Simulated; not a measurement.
An input:

```yaml
crystal:
  lattice:
    - [-1.5568832667, 1.5568832667, 1.5568832667]
    - [1.5568832667, -1.5568832667, 1.5568832667]
    - [1.5568832667, 1.5568832667, -1.5568832667]
  atoms:
    - { symbol: Pt, position: [0.0, 0.0, 0.0] }
hamiltonian:
  xc: revpbe
  pseudopotentials:
    kind: paw
    paw:
      Pt: "pseudopotentials/Pt.paw"
basis:
  ecutwfc: 420
  fft_grid_basis: typed
kpoints:
  mp_grid: { grid: [14, 14, 14], shift: [0, 0, 0] }
magnetization:
  spin_polarized: false
scf:
  occupations: { method: fermi_dirac, width: 0.1 }
relax:
  max_steps: 60
  f_tol: 0.01
  cell: {}
```

Terminal output

```
Engine: dft, x86_64-unknown-linux-gnu
Pseudopotentials: kind: paw
Pseudopotential: Pt, paw, valence charge 18, recommended cutoff 420 eV (normal) 
Functional definition: revPBE
  parameter kappa = 1.245
  parameter beta = 0.06672455060314922
  exchange = pbe_x(kappa = kappa, mu = beta*pi^2/3)
  correlation = pbe_c(beta = beta)
Crystal: 1 atoms, lattice volume = 15.095 Å³
Basis set: ecut = 420 eV, 321 PW (Γ), exchange–correlation on 40×40×40 points (8 copies of the dense FFT grid, shifted against one another)
Bands: 13, of which v1, the nominal top of the filled ones, is band 9 counted from 1 (8 counted from 0)
Symmetry: 48 space group operations
Space group: Im-3m (ITA 229), of the structure as read, at distance tolerance 2.5e-5 Å
k-points: 104 of 2744
Non-local potential: Pt, projectors of the file, l = 0: 3, l = 1: 2, l = 2: 2, l = 3: 1
PAW form: soft (Blöchl's): semilocal exchange-correlation on the pseudo side does not see the compensation charge
PAW frozen core: Pt, regenerated for the run's functional, and the local potential with it (the file was generated under x = pbe(κ = 0.804, μ = 0.2195149727645171), c = pbe(β = 0.06672455060314922))
PAW one-centre angular grid: Pt, 590 points (default); XC on 64 Gauss nodes
Initial density: superposition of atomic densities (neutral atoms: chi_scale 0, normalization atom), corrected by the library's trained network
Initial wavefunctions: pseudopotential atomic-orbital guess
Functional: x = revpbe(κ = 1.245, μ = 0.2195149727645171), c = pbe(β = 0.06672455060314922)
SCF iter   1: F=—  HF=-12532.695812 eV  |F-HF|=—  |Δ(HF+E_count)|=         —  Δρ=4.90e-3  dr2=2.12e-3  ethr=1.77e-3  ⟨swp⟩=5.0  Hψ=7454  notcnv=0
SCF iter   2: F=—  HF=-12532.695891 eV  |F-HF|=—  |Δ(HF+E_count)|=   7.99e-5  Δρ=1.98e-3  dr2=1.82e-4  ethr=1.18e-5  ⟨swp⟩=2.4  Hψ=2730  notcnv=0
SCF iter   3: F=—  HF=-12532.696009 eV  |F-HF|=—  |Δ(HF+E_count)|=   1.18e-4  Δρ=1.09e-3  dr2=3.36e-5  ethr=1.01e-6  ⟨swp⟩=2.5  Hψ=2060  notcnv=0
SCF iter   4: F=—  HF=-12532.696096 eV  |F-HF|=—  |Δ(HF+E_count)|=   8.63e-5  Δρ=9.61e-5  dr2=3.02e-7  ethr=1.86e-7  ⟨swp⟩=2.1  Hψ=1859  notcnv=0
iter 5 did not close the SCF: its close was put off for the readings that it lacked (scf_convergence_deferred on its scf_iter line)
SCF iter   5: F=-12532.696096 eV  HF=-12532.696096 eV  |F-HF|=8.20e-10  |Δ(HF+E_count)|=   7.44e-7  Δρ=1.02e-5  dr2=5.09e-9  ethr=1.68e-9  ⟨swp⟩=2.6  Hψ=2196  notcnv=0
SCF iter   6: F=-12532.696096 eV  HF=-12532.696096 eV  |F-HF|=1.13e-10  |Δ(HF+E_count)|=   2.40e-9  Δρ=1.40e-6  dr2=1.51e-10  ethr=2.83e-11  ⟨swp⟩=1.7  Hψ=4127  notcnv=0
SCF 1 converged in 6 iterations: F = -12532.696096 eV  dr2 = 1.51e-10
...
Crystal: 1 atoms, lattice volume = 16.051 Å³
iter 1 solved again at ethr=2.66e-10 eV; its pass at ethr=3.10e-3 eV (dr2=4.78e-8 eV) is discarded
SCF iter   1: F=—  HF=-12532.741652 eV  |F-HF|=—  |Δ(HF+E_count)|=         —  Δρ=2.36e-5  dr2=6.13e-8  ethr=2.66e-10  ⟨swp⟩=2.0  Hψ=8557  notcnv=0
SCF iter   2: F=-12532.741652 eV  HF=-12532.741652 eV  |F-HF|=1.07e-9  |Δ(HF+E_count)|=   3.03e-7  Δρ=1.10e-5  dr2=6.51e-9  ethr=7.01e-11  ⟨swp⟩=2.7  Hψ=4801  notcnv=0
SCF 6 converged in 2 iterations: F = -12532.741652 eV  dr2 = 6.51e-9
relax step   6: F+E_penalty+E_count = -12532.74165170 eV  Δ(F+E_penalty+E_count) = -3.472e-6 eV  max|allowed force component| = 0.000e0 eV/Å  Δτ_max = 0.0000 Å  P = +0.001 GPa  Ω = 16.051 Å³  energy of the carried Pulay correction = +2.342e-6 eV  (2 SCF iters, dr2 threshold 1.26e-8 eV, accepted)
iter 1 solved again at ethr=6.04e-9 eV; its pass at ethr=3.10e-3 eV (dr2=1.09e-6 eV) is discarded
SCF iter   1: F=—  HF=-12532.741652 eV  |F-HF|=—  |Δ(HF+E_count)|=         —  Δρ=1.10e-5  dr2=6.65e-9  ethr=6.04e-9  ⟨swp⟩=3.0  Hψ=10950  notcnv=0
SCF iter   2: F=—  HF=-12532.741652 eV  |F-HF|=—  |Δ(HF+E_count)|=   2.91e-7  Δρ=4.67e-6  dr2=1.32e-9  ethr=3.70e-11  ⟨swp⟩=2.5  Hψ=2272  notcnv=0
SCF iter   3: F=—  HF=-12532.741652 eV  |F-HF|=—  |Δ(HF+E_count)|=  1.87e-10  Δρ=1.82e-6  dr2=2.46e-10  ethr=7.33e-12  ⟨swp⟩=2.5  Hψ=1874  notcnv=0
SCF iter   4: F=-12532.741652 eV  HF=-12532.741652 eV  |F-HF|=3.64e-12  |Δ(HF+E_count)|=  2.36e-11  Δρ=1.75e-7  dr2=1.26e-12  ethr=1.00e-12  ⟨swp⟩=3.5  Hψ=6097  notcnv=0
SCF 7 converged in 4 iterations: F = -12532.741652 eV  dr2 = 1.26e-12
relax step   7: F+E_penalty+E_count = -12532.74165170 eV  Δ(F+E_penalty+E_count) = -1.008e-9 eV  max|allowed force component| = 0.000e0 eV/Å  Δτ_max = 0.0000 Å  P = +0.001 GPa  Ω = 16.051 Å³  stress off target by 1.11e-3 GPa  SCF on the basis re-selected at this cell (its energy is not comparable with the rows above)  (4 SCF iters)
basis re-selected at this cell: Δ(F+E_penalty+E_count) = -1.008e-9 eV, ΔP = -0.000 GPa vs the last step (what re-selecting the basis moved, of the pressure what is left beyond the Pulay correction that the steps carried, after the strain that the cell walked since its last selection, with what the two solves' SCF thresholds leave and, on support functions, any second-order correction that the steps lacked; it is no measure of the basis error at this ecutwfc). This SCF's stress stands 1.11e-3 GPa from its target on what of the cell is left free (relax.cell.stress_tol is 5.00e-2 GPa) and its largest allowed force component is 0.00e0 eV/Å (relax.f_tol is 1.00e-2 eV/Å): within both
SCF converged after 4 iterations
Free energy (F): -12532.741652 eV
Harris-Foulkes:  -12532.741652 eV  (|F-HF|=3.64e-12)
Internal energy: -12532.701122 eV  (E = F + TS)
E sigma→0 (E₀):  -12532.721387 eV
Entropy (-TS):   -0.040529 eV (-40.529 meV/atom)
Fermi energy:    21.375558 eV
--- Per-component energies (eV) ---
  E_band       = -154.885109
  E_kinetic    = 636.931604
  E_local      = -1544.299687  (includes V_loc(G=0)·N_el)
  E_nonlocal   = 199.653125
  E_hartree    = 571.455956
  E_xc         = -261.524856
  E_vxc        = -302.176327  (∫ρ·V_xc dr)
  E_paw        = -9463.725885  (= ΣΔE_a)
  E_vpaw       = -287.905901  (= ΣTr[D̂ρ^β])
  E_aug_tail   = 0.000195  (compensation charges beyond the density's cutoff)
  E_ewald      = -2671.164562
  E_core_change = -0.027013  (= ΣΔE_core)
  E_smearing   = -0.040529  (= −TS)
  E_closure    = 0.000000  (closes the sum)
  Σ components = -12532.741652   (vs F -12532.741652, Δ=0.00e0)
--- Forces (eV/Å), atoms counted from 1 ---
  atom   1  Pt    -0.00000000     0.00000000     0.00000000
  max |Σ_I F_I| component: 1.60e-31 eV/Å
--- Stress (GPa, compression-positive) ---
        0.001111       0.000000      -0.000000
       -0.000000       0.001111       0.000000
        0.000000       0.000000       0.001111
  P = ⅓ Tr σ = 0.0011 GPa (0.011 kbar)
--- Relaxed structure (5 steps of the walk, 4 accepted, 2 SCFs on fresh bases) ---
  F+E_penalty+E_count = -12532.74165170 eV   max|allowed force component| = 0.000e0 eV/Å   (the final SCF, on the basis selected at the relaxed cell)
  cell:  # Å, volume = 16.0509 Å³
    - [-1.5890812008963955, 1.589081200896396, 1.5890812008963955]
    - [1.5890812008963955, -1.589081200896396, 1.5890812008963955]
    - [1.5890812008963955, 1.589081200896396, -1.5890812008963955]
  atoms:
    - { symbol: Pt, position: [0.0, 0.0, 0.0] }
```

Command:

```sh
dft run input.yaml --threads 2 --pin off --max-ram 5120MiB --backend cpu --events-out ev --progress --plain --runs-dir out
```

On 2 threads of Intel(R) Xeon(R) Platinum 8259CL CPU @ 2.50GHz (Skylake/Cascade Lake) (shared host) this took about 6.6 s of wall time and 11 s of CPU time.
